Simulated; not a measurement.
# PtS: the change of pressure with volume per atom

All results are calculated. Periodic Kohn-Sham DFT of a crystal at fixed atoms; pressure and stress are positive in compression; the energy is the free energy less that of spherical unpolarised free atoms; site moments are those in the method's own spheres, positive along +z.

Cell of the first row (space group F-43m, No. 216):
```
PtS
1.0
      0.0000     2.6526     2.6526
      2.6526     0.0000     2.6526
      2.6526     2.6526     0.0000
Pt S
1 1
Direct
  0.00000 0.00000 0.00000
  0.25000 0.25000 0.25000
```

Settings of every row: method frozen-core PAW; functional PBE; relativity scalar; k mesh 12x12x12; filling fermi-dirac; smearing width 0.03 eV; wave cutoff 420 eV; paw set soft_2.

Atom start moment: 0 on all atoms.

Limits: no spin-orbit coupling on heavy atoms; the cell comes from a prototype or a list of computed structures and needn't be the stable phase.

```
row  volume per atom (Å³)  pressure (GPa)
  1                18.665           8.306
  2                 19.25           3.826
  3                19.846           0.022
  4                20.441               ?
  5                21.037          -5.768
```

Question: what pressure should row 4 give?

Worked fit of pressure. Take u = (V_r/V)^(2/3) − 1 with V_r = 19.548 Å³ an atom, which is twice the finite (Eulerian) strain; such expansions in the strain, on which the Birch-Murnaghan equation of state is built, carry the rest volume and the bulk modulus. The shown rows have u = 0.03129, 0.01029, -0.01004, -0.04776. Least squares give pressure = 1.8398 + 187.827 × u + 598.08 × u² GPa; a straight line predicts inner rows, each left out in turn, worse (root mean square 0.58 against 0.02 GPa). The rows lie off it by 0.004, -0.010, 0.008, -0.001 (root mean square 0.0067 GPa). The pressure vanishes at u = -0.0101, or V = 19.85 Å³ an atom, and there the bulk modulus at fixed shape and fractions is B = −V dP/dV = (2/3)(1 + u) dP/du = 116 GPa. The withheld row has u = -0.02934, so the fit gives 1.8398 + 187.827 × (-0.02934) + 598.08 × (-0.02934)² = -3.156 GPa.

The calculation gave -3.144 GPa. The fit lies 0.012 GPa (0.085 % of the column's range) below it; its largest miss of a shown row is 0.010 GPa.

Cost: 5 timed runs behind this (inputs of 2 atoms) took 4.2 to 23 s of wall time each (median 5.2 s), on one thread (processor not recorded). The program was a development build.
